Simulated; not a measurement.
# linear Au chain: how converged is the conductance?

Wanted: the settings that a converged conductance needs.

Main program and level: unnamed code; DFT PBE, plane waves, PAW; relaxation of a chain's period, in the first sound run; inputs show where later runs differ.

## (1) Starting point

The cell holds 1 atom: 1 Au. Its edges and angles: a = 7.500 Å, b = 7.500 Å, c = 2.530 Å, α = 90.0°, β = 90.0°, γ = 90.0°. Vacuum lies along a and b. The structure's axis is c.

## (2) Relaxation of atoms and period

Band widths follow the bond lengths, so the chain is relaxed first. The atoms and the third cell vector are free; the box across stays fixed as vacuum. Moments are seeded so that a magnetic state can form if it lies lower. A Fermi-Dirac smearing is set since the result may be a metal. The pressure printed is a third of the stress's trace over the whole box, vacuum included; only the stress along the axis is relaxed.

Contents of input.yaml:

```yaml
crystal:
  lattice:
    - [7.5, 0.0, 0.0]
    - [0.0, 7.5, 0.0]
    - [0.0, 0.0, 2.5296]
  atoms:
    - { symbol: Au, position: [0.5, 0.5, 0.0], spin: 0.5 }
magnetization:
  spin_polarized: true
kpoints:
  mp_grid: { grid: [1, 1, 32] }
scf:
  occupations: { method: fermi_dirac, width: 0.05 }
hamiltonian:
  xc: pbe
relax:
  cell: { fix: [a, b, alpha, beta, gamma] }
  max_steps: 60
```

On the command line:

```sh
$ dft run input.yaml --threads 4 --pin off --max-ram 8192MiB --backend cpu --events-out ev --progress --plain --runs-dir out
```

Numbers of over 12 decimals in the logs are rounded to 6 here.

Log:

```text
Engine: dft, aarch64-unknown-linux-gnu
Pseudopotentials: kind: paw
Pseudopotential: Au, paw, valence charge 19, recommended cutoff 420 eV (normal), Au.paw
Functional definition: PBE
  parameter kappa = 0.804
  parameter beta = 0.066725
  exchange = pbe_x(kappa = kappa, mu = beta*pi^2/3)
  correlation = pbe_c(beta = beta)
Crystal: 1 atoms, lattice volume = 142.290 Å³
Basis set: ecut = 420 eV, 2777 PW (Γ), exchange–correlation on 108×108×36 points (8 copies of the dense FFT grid, shifted against one another)
Bands: 14, of which v1, the nominal top of the filled ones, is band 10 counted from 1 (9 counted from 0)
Symmetry: 16 space group operations
Space group: P4/mmm (ITA 123), of the structure as read, at distance tolerance 5.2e-5 Å
Magnetic group: BNS 123.339 (UNI 999), of the structure as read, at distance tolerance 5.2e-5 Å
k-points: 17 of 32
Non-local potential: Au, projectors of the file, l = 0: 3, l = 1: 2, l = 2: 2, l = 3: 1
PAW form: soft (Blöchl's): semilocal exchange-correlation on the pseudo side does not see the compensation charge
PAW one-centre angular grid: Au, 590 points (default); XC on 64 Gauss nodes
Initial density: superposition of atomic densities (neutral atoms: chi_scale 0, normalization atom)
Starting moments: Σ|m| = 0.5 μB on 1 of 1 site
Initial wavefunctions: pseudopotential atomic-orbital guess
Functional: x = pbe(κ = 0.804, μ = 0.219515), c = pbe(β = 0.066725)
SCF iter   1: F=—  HF=-13147.974112 eV  |F-HF|=—  |Δ(HF+E_count)|=         —  Δρ=1.48e-2 (↑1.48e-2 ↓8.92e-3)  dr2=6.57e-1  dr2_m=5.57e-2  M=0.253 μB ∫|m|=0.256 μB  β_m=0.30  ethr=3.10e-3  ⟨swp⟩=5.5  Hψ=2482  notcnv=0
preconditioner: auto → LDOS  [metal: Δε(μ)=0.095 eV  Ē_g=7.935 eV  σ=0.050 eV  W_gap=0.42  n_scr=20 (ndim 8)  ℏωp=10.3 eV  f_vac=0.721  D(μ)=1.52/eV (n_scr^D=8)]
spin=Collinear: LDOS preconditioning applied to the charge; magnetization (m = ρ↑ − ρ↓) channel mixes plain (no charge-response kernel on spin).
SCF iter   2: F=—  HF=-13147.871951 eV  |F-HF|=—  |Δ(HF+E_count)|=   1.02e-1  Δρ=9.29e-3 (↑9.29e-3 ↓5.54e-3)  dr2=1.89e-1  dr2_m=3.66e-2  M=0.183 μB ∫|m|=0.198 μB  β_m=0.30  ethr=3.10e-3  ⟨swp⟩=2.0  Hψ=862  notcnv=0  defer=10
preconditioner: auto → Resta (q_TF=auto, 1.951 Å⁻¹)  ε∞=2.6  [insulator: Δε(μ)=0.150 eV  Ē_g=8.141 eV  σ=0.050 eV  W_gap=0.63  n_scr=20 (ndim 8)  ℏωp=10.3 eV  f_vac=0.725  D(μ)=1.09/eV (n_scr^D=4)  ε∞_Penn≈2.6  vacuum switching on, ρ_ref=4.8e-3 e/Å³]
spin=Collinear: Resta preconditioning applied to the charge; magnetization (m = ρ↑ − ρ↓) channel mixes plain (no charge-response kernel on spin).
SCF iter   3: F=—  HF=-13147.831821 eV  |F-HF|=—  |Δ(HF+E_count)|=   4.01e-2  Δρ=5.22e-3 (↑4.21e-3 ↓5.22e-3)  dr2=7.69e-3  dr2_m=2.58e-2  M=0.155 μB ∫|m|=0.157 μB  β_m=0.30  ethr=9.96e-4  ⟨swp⟩=2.1  Hψ=800  notcnv=0  defer=10
SCF iter   4: F=—  HF=-13147.842775 eV  |F-HF|=—  |Δ(HF+E_count)|=   1.10e-2  Δρ=3.61e-3 (↑3.61e-3 ↓3.07e-3)  dr2=6.53e-4  dr2_m=1.44e-2  M=0.144 μB ∫|m|=0.145 μB  β_m=0.30  ethr=4.05e-5  ⟨swp⟩=2.0  Hψ=1083  notcnv=0  defer=10
SCF iter   5: F=—  HF=-13147.844263 eV  |F-HF|=—  |Δ(HF+E_count)|=   1.49e-3  Δρ=2.66e-3 (↑2.55e-3 ↓2.66e-3)  dr2=2.42e-4  dr2_m=8.73e-3  M=0.131 μB ∫|m|=0.132 μB  β_m=0.30  ethr=3.44e-6  ⟨swp⟩=2.6  Hψ=842  notcnv=0  defer=10
SCF iter   6: F=—  HF=-13147.845449 eV  |F-HF|=—  |Δ(HF+E_count)|=   1.19e-3  Δρ=2.04e-3 (↑2.04e-3 ↓1.79e-3)  dr2=1.77e-4  dr2_m=4.78e-3  M=0.126 μB ∫|m|=0.126 μB  β_m=0.30  ethr=1.27e-6  ⟨swp⟩=2.1  Hψ=797  notcnv=0  defer=10
SCF iter   7: F=—  HF=-13147.846045 eV  |F-HF|=—  |Δ(HF+E_count)|=   5.96e-4  Δρ=1.64e-3 (↑1.48e-3 ↓1.64e-3)  dr2=7.27e-5  dr2_m=3.16e-3  M=0.114 μB ∫|m|=0.115 μB  β_m=0.30  ethr=9.31e-7  ⟨swp⟩=2.0  Hψ=657  notcnv=0  defer=10
Mixer restart at iter 7: flushing history
spin-set hold released at iteration 7 (site moments contracting): the magnetisation degrees of freedom join the quasi-Newton model from the next iteration; the mixer history was flushed
SCF iter   8: F=—  HF=-13147.846448 eV  |F-HF|=—  |Δ(HF+E_count)|=   4.03e-4  Δρ=1.26e-3 (↑1.19e-3 ↓1.26e-3)  dr2=1.75e-5  dr2_m=1.94e-3  M=0.108 μB ∫|m|=0.108 μB  β_m=0.63  ethr=3.82e-7  ⟨swp⟩=1.5  Hψ=560  notcnv=0  defer=10
SCF iter   9: F=—  HF=-13147.847312 eV  |F-HF|=—  |Δ(HF+E_count)|=   8.64e-4  Δρ=5.13e-4 (↑2.62e-4 ↓5.13e-4)  dr2=1.32e-4  dr2_m=1.88e-4  M=0.074 μB ∫|m|=0.074 μB  β_m=0.64  ethr=9.23e-8  ⟨swp⟩=2.6  Hψ=965  notcnv=0  defer=10
SCF iter  10: F=—  HF=-13147.847392 eV  |F-HF|=—  |Δ(HF+E_count)|=   8.02e-5  Δρ=2.74e-4 (↑2.74e-4 ↓2.35e-4)  dr2=6.50e-6  dr2_m=8.36e-5  M=0.064 μB ∫|m|=0.065 μB  β_m=0.82  ethr=9.23e-8  ⟨swp⟩=2.1  Hψ=801  notcnv=0  defer=10
SCF iter  11: F=—  HF=-13147.847484 eV  |F-HF|=—  |Δ(HF+E_count)|=   9.23e-5  Δρ=1.93e-4 (↑1.13e-4 ↓1.93e-4)  dr2=1.59e-5  dr2_m=2.93e-5  M=0.044 μB ∫|m|=0.044 μB  β_m=0.91  ethr=3.42e-8  ⟨swp⟩=2.5  Hψ=835  notcnv=0  defer=10
SCF iter  12: F=—  HF=-13147.847556 eV  |F-HF|=—  |Δ(HF+E_count)|=   7.18e-5  Δρ=7.52e-5 (↑7.52e-5 ↓3.74e-5)  dr2=2.08e-6  dr2_m=4.04e-6  M=0.018 μB ∫|m|=0.018 μB  β_m=0.95  ethr=3.42e-8  ⟨swp⟩=2.6  Hψ=874  notcnv=0  defer=10
SCF iter  13: F=—  HF=-13147.847568 eV  |F-HF|=—  |Δ(HF+E_count)|=   1.14e-5  Δρ=3.20e-5 (↑3.20e-5 ↓1.02e-5)  dr2=7.54e-7  dr2_m=5.54e-7  M=0.007 μB ∫|m|=0.007 μB  β_m=0.98  ethr=1.10e-8  ⟨swp⟩=2.1  Hψ=806  notcnv=0  defer=10
SCF iter  14: F=—  HF=-13147.847569 eV  |F-HF|=—  |Δ(HF+E_count)|=   1.67e-6  Δρ=1.78e-6 (↑1.78e-6 ↓1.63e-6)  dr2=1.40e-8  dr2_m=1.68e-10  M=-0.000 μB ∫|m|=0.000 μB  β_m=0.99  ethr=5.26e-10  ⟨swp⟩=3.0  Hψ=1910  notcnv=0
SCF iter  15: F=—  HF=-13147.847569 eV  |F-HF|=—  |Δ(HF+E_count)|=   1.12e-8  Δρ=2.06e-6 (↑2.06e-6 ↓9.02e-7)  dr2=2.19e-9  dr2_m=2.68e-9  M=-0.000 μB ∫|m|=0.000 μB  β_m=0.93  ethr=7.35e-11  ⟨swp⟩=3.8  Hψ=1336  notcnv=0
SCF iter  16: F=—  HF=-13147.847569 eV  |F-HF|=—  |Δ(HF+E_count)|=   7.72e-9  Δρ=7.90e-7 (↑7.90e-7 ↓2.76e-7)  dr2=4.71e-10  dr2_m=3.34e-10  M=-0.000 μB ∫|m|=0.000 μB  β_m=0.97  ethr=1.15e-11  ⟨swp⟩=3.2  Hψ=1263  notcnv=0
SCF iter  17: F=-13147.847569 eV  HF=-13147.847569 eV  |F-HF|=1.82e-12  |Δ(HF+E_count)|=   1.06e-9  Δρ=1.07e-7 (↑1.07e-7 ↓4.08e-8)  dr2=9.50e-12  dr2_m=6.17e-12  M=-0.000 μB ∫|m|=0.000 μB  ethr=2.48e-12  ⟨swp⟩=3.0  Hψ=1138  notcnv=0
[...]
iter 6 did not close the SCF: its close was put off for a magnetic moment that had not settled (scf_convergence_deferred on its scf_iter line)
SCF iter   6: F=-13147.858037 eV  HF=-13147.858037 eV  |F-HF|=1.00e-9  |Δ(HF+E_count)|=   1.19e-8  Δρ=1.32e-6 (↑1.32e-6 ↓1.18e-6)  dr2=1.66e-10  dr2_m=1.98e-9  M=-0.000 μB ∫|m|=0.000 μB  β_m=0.92  ethr=9.80e-12  ⟨swp⟩=1.3  Hψ=1395  notcnv=0
SCF iter   7: F=-13147.858037 eV  HF=-13147.858037 eV  |F-HF|=1.04e-9  |Δ(HF+E_count)|=   3.73e-9  Δρ=3.90e-7 (↑3.83e-7 ↓3.90e-7)  dr2=9.17e-10  dr2_m=2.26e-12  M=-0.000 μB ∫|m|=0.000 μB  ethr=1.00e-12  ⟨swp⟩=1.0  Hψ=1565  notcnv=0
the starting moments were not kept: the SCF closed with an absolute magnetisation of 1.7e-6 μB, where they sum to 0.5 μB in size (1 site). That is at most 0.1 of that sum. Measured as dr2_m measures the in/out step, that magnetisation stands 1.9e-12 eV from none, at or under the dr2_threshold of 6.5e-8 eV: it is no larger than a step whose dr2_m would equal this threshold.
SCF 3 converged in 7 iterations: F = -13147.858037 eV  dr2 = 9.17e-10
relax step   3: F+E_penalty+E_count = -13147.85803720 eV  Δ(F+E_penalty+E_count) = -1.914e-4 eV  max|allowed force component| = 0.000e0 eV/Å  Δτ_max = 0.0000 Å  P = -0.053 GPa  Ω = 145.202 Å³  energy of the carried Pulay correction = -1.896e-4 eV  fix = [a, b, alpha, beta, gamma]  reactions: a -0.088, b -0.088 GPa  (7 SCF iters, dr2 threshold 6.49e-8 eV, accepted)
Initial wavefunctions: pseudopotential atomic-orbital guess (no wavefunctions were taken with the density)
iter 1 solved again at ethr=4.31e-7 eV; its pass at ethr=3.10e-3 eV (dr2=8.19e-5 eV) is discarded
SCF iter   1: F=—  HF=-13147.857285 eV  |F-HF|=—  |Δ(HF+E_count)|=         —  Δρ=4.42e-5 (↑4.42e-5 ↓4.41e-5)  dr2=6.79e-7  dr2_m=2.14e-12  M=-0.000 μB ∫|m|=0.000 μB  β_m=0.30  ethr=4.31e-7  ⟨swp⟩=3.0  Hψ=3906  notcnv=0
preconditioner: auto → LDOS  [metal: Δε(μ)=0.105 eV  Ē_g=8.262 eV  σ=0.050 eV  W_gap=0.48  n_scr=20 (ndim 8)  ℏωp=10.2 eV  f_vac=0.725  D(μ)=1.82/eV (n_scr^D=8)]
spin=Collinear: LDOS preconditioning applied to the charge; magnetization (m = ρ↑ − ρ↓) channel mixes plain (no charge-response kernel on spin).
SCF iter   2: F=—  HF=-13147.857679 eV  |F-HF|=—  |Δ(HF+E_count)|=   3.94e-4  Δρ=3.08e-5 (↑3.08e-5 ↓3.07e-5)  dr2=2.29e-7  dr2_m=1.29e-12  M=-0.000 μB ∫|m|=0.000 μB  β_m=0.52  ethr=3.58e-9  ⟨swp⟩=2.1  Hψ=662  notcnv=0
SCF iter   3: F=—  HF=-13147.858133 eV  |F-HF|=—  |Δ(HF+E_count)|=   4.54e-4  Δρ=7.44e-6 (↑7.44e-6 ↓7.43e-6)  dr2=6.57e-8  dr2_m=2.33e-13  M=-0.000 μB ∫|m|=0.000 μB  β_m=0.76  ethr=1.20e-9  ⟨swp⟩=3.1  Hψ=932  notcnv=0
SCF iter   4: F=—  HF=-13147.858183 eV  |F-HF|=—  |Δ(HF+E_count)|=   5.04e-5  Δρ=1.88e-6 (↑1.88e-6 ↓1.87e-6)  dr2=9.13e-9  dr2_m=9.18e-14  M=-0.000 μB ∫|m|=0.000 μB  β_m=0.79  ethr=3.46e-10  ⟨swp⟩=2.9  Hψ=904  notcnv=0
SCF iter   5: F=—  HF=-13147.858192 eV  |F-HF|=—  |Δ(HF+E_count)|=   9.24e-6  Δρ=3.62e-7 (↑3.54e-7 ↓3.62e-7)  dr2=1.30e-9  dr2_m=5.32e-14  M=-0.000 μB ∫|m|=0.000 μB  β_m=0.89  ethr=4.81e-11  ⟨swp⟩=2.6  Hψ=684  notcnv=0
SCF iter   6: F=—  HF=-13147.858192 eV  |F-HF|=—  |Δ(HF+E_count)|=   1.24e-7  Δρ=7.17e-8 (↑7.17e-8 ↓7.16e-8)  dr2=2.64e-11  dr2_m=2.76e-14  M=-0.000 μB ∫|m|=0.000 μB  β_m=0.89  ethr=6.82e-12  ⟨swp⟩=2.5  Hψ=654  notcnv=0
SCF iter   7: F=—  HF=-13147.858206 eV  |F-HF|=—  |Δ(HF+E_count)|=   1.36e-5  Δρ=3.11e-7 (↑3.06e-7 ↓3.11e-7)  dr2=1.95e-9  dr2_m=1.53e-14  M=-0.000 μB ∫|m|=0.000 μB  β_m=0.89  ethr=1.00e-12  ⟨swp⟩=8.5  Hψ=2294  notcnv=0
SCF iter   8: F=—  HF=-13147.858206 eV  |F-HF|=—  |Δ(HF+E_count)|=  2.36e-10  Δρ=3.15e-7 (↑3.10e-7 ↓3.15e-7)  dr2=2.01e-9  dr2_m=1.33e-14  M=-0.000 μB ∫|m|=0.000 μB  β_m=0.68  ethr=1.00e-12  ⟨swp⟩=1.3  Hψ=486  notcnv=0
SCF iter   9: F=—  HF=-13147.858206 eV  |F-HF|=—  |Δ(HF+E_count)|=   1.84e-9  Δρ=4.00e-7 (↑3.95e-7 ↓4.00e-7)  dr2=3.29e-9  dr2_m=9.87e-15  M=-0.000 μB ∫|m|=0.000 μB  β_m=0.47  ethr=1.00e-12  ⟨swp⟩=2.0  Hψ=584  notcnv=0
SCF iter  10: F=—  HF=-13147.858206 eV  |F-HF|=—  |Δ(HF+E_count)|=   3.75e-9  Δρ=1.72e-7 (↑1.65e-7 ↓1.72e-7)  dr2=5.90e-10  dr2_m=2.25e-14  M=-0.000 μB ∫|m|=0.000 μB  β_m=0.46  ethr=1.00e-12  ⟨swp⟩=2.1  Hψ=670  notcnv=0
SCF iter  11: F=-13147.858206 eV  HF=-13147.858206 eV  |F-HF|=9.09e-12  |Δ(HF+E_count)|=   1.27e-9  Δρ=1.51e-8 (↑1.51e-8 ↓1.09e-8)  dr2=7.90e-13  dr2_m=2.60e-14  M=-0.000 μB ∫|m|=0.000 μB  ethr=1.00e-12  ⟨swp⟩=4.2  Hψ=2098  notcnv=0
the starting moments were not kept: the SCF closed with an absolute magnetisation of 5.8e-7 μB, where they sum to 0.5 μB in size (1 site). That is at most 0.1 of that sum. Measured as dr2_m measures the in/out step, that magnetisation stands 2.2e-13 eV from none, at or under the dr2_threshold of 1.0e-11 eV: it is no larger than a step whose dr2_m would equal this threshold.
SCF 4 converged in 11 iterations: F = -13147.858206 eV  dr2 = 7.90e-13
relax step   4: F+E_penalty+E_count = -13147.85820603 eV  Δ(F+E_penalty+E_count) = -1.688e-4 eV  max|allowed force component| = 0.000e0 eV/Å  Δτ_max = 0.0000 Å  P = -0.054 GPa  Ω = 145.202 Å³  fix = [a, b, alpha, beta, gamma]  reactions: a -0.089, b -0.089 GPa  stress off target by 1.48e-2 GPa on what of the cell is left free  SCF on the basis re-selected at this cell (its energy is not comparable with the rows above)  (11 SCF iters)
basis re-selected at this cell: Δ(F+E_penalty+E_count) = -1.688e-4 eV, ΔP = -0.001 GPa vs the last step (what re-selecting the basis moved, of the pressure what is left beyond the Pulay correction that the steps carried, after the strain that the cell walked since its last selection, with what the two solves' SCF thresholds leave and, on support functions, any second-order correction that the steps lacked; it is no measure of the basis error at this ecutwfc). This SCF's stress stands 1.48e-2 GPa from its target on what of the cell is left free (relax.cell.stress_tol is 5.00e-2 GPa) and its largest allowed force component is 0.00e0 eV/Å (relax.f_tol is 1.00e-2 eV/Å): [rest of the remark cut]
SCF converged after 11 iterations
Magnetization: -0.0000 μB (9.5000 up, 9.5000 down)
Absolute magnetization: 0.0000 μB (∫|ρ↑−ρ↓|, with the PAW one-centre terms)
Spin contamination: 0.0000 ħ² per cell (⟨S²⟩ above its minimum at these occupations)
Per-site moments (μB) at R_I (Å): [(-5.342034957969225e-7, 1.064812)]
Free energy (F): -13147.858206 eV
Harris-Foulkes:  -13147.858206 eV  (|F-HF|=9.09e-12)
Internal energy: -13147.843030 eV  (E = F + TS)
E sigma→0 (E₀):  -13147.850618 eV
Entropy (-TS):   -0.015176 eV (-15.176 meV/atom)
Fermi energy:    -3.448506 eV
--- Per-component energies (eV) ---
  E_band       = -614.321973
  E_kinetic    = 605.894812
  E_local      = -5681.251274  (includes V_loc(G=0)·N_el)
  E_nonlocal   = 75.168273
  E_hartree    = 2511.116531
  E_xc         = -226.029105
  E_vxc        = -272.226662  (∫ρ·V_xc dr)
  E_paw        = -9708.031049  (= ΣΔE_a)
  E_vpaw       = -364.141559  (= ΣTr[D̂ρ^β])
  E_aug_tail   = 0.001445  (compensation charges beyond the density's cutoff)
  E_ewald      = -724.712662
  E_smearing   = -0.015176  (= −TS)
  E_closure    = 0.000000  (closes the sum)
  Σ components = -13147.858206   (vs F -13147.858206, Δ=0.00e0)
--- Forces (eV/Å), atoms counted from 1 ---
  atom   1  Au     0.00000000     0.00000000     0.00000000
  max |Σ_I F_I| component: 2.27e-28 eV/Å
--- Stress (GPa, compression-positive) ---
       -0.088906       0.000000       0.000000
        0.000000      -0.088906       0.000000
        0.000000       0.000000       0.014783
  P = ⅓ Tr σ = -0.0543 GPa (-0.543 kbar)
--- Relaxed structure (3 steps of the walk, 3 accepted, 1 SCFs on fresh bases) ---
  F+E_penalty+E_count = -13147.85820603 eV   max|allowed force component| = 0.000e0 eV/Å   (the final SCF, on the basis selected at the relaxed cell)
  cell:  # Å, volume = 145.2016 Å³
    - [7.5, 0.0, 0.0]
    - [0.0, 7.5, 0.0]
    - [0.0, 0.0, 2.581361]
  atoms:
    - { symbol: Au, position: [0.5, 0.5, 0.0] }
```

Wall time 5.2 s (4 threads of Arm Neoverse V2, shared host); peak memory 0.39 GiB.

Relaxation path:

```tsv
step	energy less that of the first step (eV)	largest force component (eV/Å)	pressure (GPa)	volume (Å³)
1	0.0000	0.0000	0.34	142.29
2	-0.0103	0.0000	-0.01	144.81
3	-0.0105	0.0000	-0.05	145.20
4*	-0.0106	0.0000	-0.05	145.20
```

Relaxation steps marked * repeat the geometry before them on a plane-wave basis chosen anew for their cell, so energy and pressure can jump there.

```tsv
cell as run	before	after	change
c (Å)	2.530	2.581	+2.0 %
```

Final coordinates:

```cif
data_structure
_symmetry_space_group_name_H-M 'P 1'
_symmetry_Int_Tables_number 1
_cell_length_a 7.5000
_cell_length_b 7.5000
_cell_length_c 2.5814
_cell_angle_alpha 90.000
_cell_angle_beta 90.000
_cell_angle_gamma 90.000
_cell_volume 145.20
loop_
_atom_site_label
_atom_site_type_symbol
_atom_site_fract_x
_atom_site_fract_y
_atom_site_fract_z
_atom_site_occupancy
Au1 Au 0.50000 0.50000 0.00000 1
```

This step gave:

```yaml
energy_at_zero_smearing: -13147.8506 eV
cell_length_along_the_wire: 2.581 Å
```

The cell's length comes to 2.581 Å with no moment.

[end of part 1 of 4]

[Logs are printed without paths, hosts, clocks, repeated set-up lines and the standing remarks that a program may print on its own settings, such as how far it seeks lower states.]

[Hosts, paths, dates, database ids (printed as entryN), source tags and the programs' standing remarks are cut or masked in the printed files.]
